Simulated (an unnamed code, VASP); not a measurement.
**ZrO2 in VASP and in the unnamed code**

```
Zr O
1.0
    -0.06845    2.54471    2.54471
     2.54471   -0.06845    2.54471
     2.47626    2.47626    0.00000
Zr O
1 2
Cartesian
  0.0000 0.0000 0.0000
  1.2381 1.2381 1.2908
  3.7144 3.7144 3.7986
```

Change from the starting cell: shear_xy strain -5.4%.

Alike in both runs: task single point; functional PBE; k mesh 8 × 8 × 8; occupations fermi-dirac, width 0.02 eV; no spin polarisation.

|  | VASP | unnamed code |
| --- | --- | --- |
| version | VASP 6.6.1 | unnamed code |
| potentials or method | VASP PAW PBE potentials, release 64 (Zr_sv, O) | plane waves, PAW |
| plane-wave cutoff (eV) | 520 | 420 |
| valence electrons in the cell | 24 | 24 |

```csv
,VASP,unnamed code,unnamed code less VASP
gap on the k mesh at the Fermi level (eV),3.35,3.36,+0.007
pressure (GPa),4.6,4.2,-0.33
largest component of the traceless stress (GPa),3.72,3.65,-0.062
rms of the force components (eV/Å),0.014,0.011,-0.0024
```

Atom by atom the forces differ by 0.002 eV/Å (rms over components).

A k mesh can miss the band edges.

How long it took:

- unnamed code: 0.95 s of wall time on 4 threads of an Intel Xeon Platinum 8559C (Emerald Rapids), started by `dft run input.yaml --threads 4 --pin off --max-ram 3686MiB --backend cpu --events-out ev --progress --plain --runs-dir out`.

Each time is that of a single run on a host shared with other jobs, which can slow it. A run may also have computed things that aren't shown. The unnamed code was a development build. These times show the scale of the cost.
